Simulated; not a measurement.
Theory: DFT PBE, scalar-relativistic, plane waves, PAW. Settings: cutoff 420 eV, Γ-centred meshes spaced at most about 0.3 Å⁻¹, and about 0.25 Å⁻¹ or finer for metals (2π included), Gaussian smearing. No spin polarisation.

These are static total energies at zero pressure.

Question: Order these relaxed structures of Ge3Pt by energy, lowest first, with the energy over the lowest of them.
A. Space group Fm-3m (No. 225), cubic, a = 6.567 Å. Ge on a site of symmetry -43m is surrounded by 4 Ge at 2.84 Å, 4 Pt at 2.84 Å and 6 Ge at 3.28 Å; Ge on a site of symmetry m-3m is surrounded by 8 Ge at 2.84 Å and 6 Pt at 3.28 Å; around Pt lie 8 Ge at 2.84 Å and 6 Ge at 3.28 Å.
B. Space group R-3m (No. 166), trigonal, a = 7.803 Å, c = 8.258 Å. Around Ge lie 1 Pt at 2.56 Å, 4 Ge at 2.70–2.77 Å, 1 Pt at 2.80 Å and 1 Pt at 3.15 Å; Pt is surrounded by 3 Ge at 2.56 Å, 3 Ge at 2.80 Å, 1 Pt at 2.81 Å and 3 Ge at 3.15 Å.
C. Space group P4/mmm (No. 123), tetragonal, a = 3.506 Å, c = 7.726 Å. Ge on a site of symmetry 4mm is surrounded by 1 Ge at 2.52 Å and 1 Pt at 2.60 Å; Ge on a site of symmetry 4/mmm is surrounded by 4 Pt at 2.48 Å; Pt has 6 Ge at 2.48–2.60 Å.

Answer: B (0 meV/atom), A (143 meV/atom), C (387 meV/atom). Forms: B R-3m; A BiF3 (D0_3) type, Fm-3m; C P4/mmm. Counting Ge atoms around Pt (those within 1.25 times the shortest such distance or 1.15 times the sum of covalent radii, 1.27 where that leaves under three; a plus sign parts nearer from farther groups): B has Pt 3+3+3; A has Pt 8+6; C has Pt 6. C holds Ge–Ge pairs (shortest 2.52 Å) (bonds between like non-metal atoms; other contacts aren't counted). All come from invented guesses.

These runs have no spin–orbit coupling, which can matter for Pt. Cells relaxed within their symmetry can be saddle points. Some candidate types were left out of the draw beforehand, so a known form may be missing.
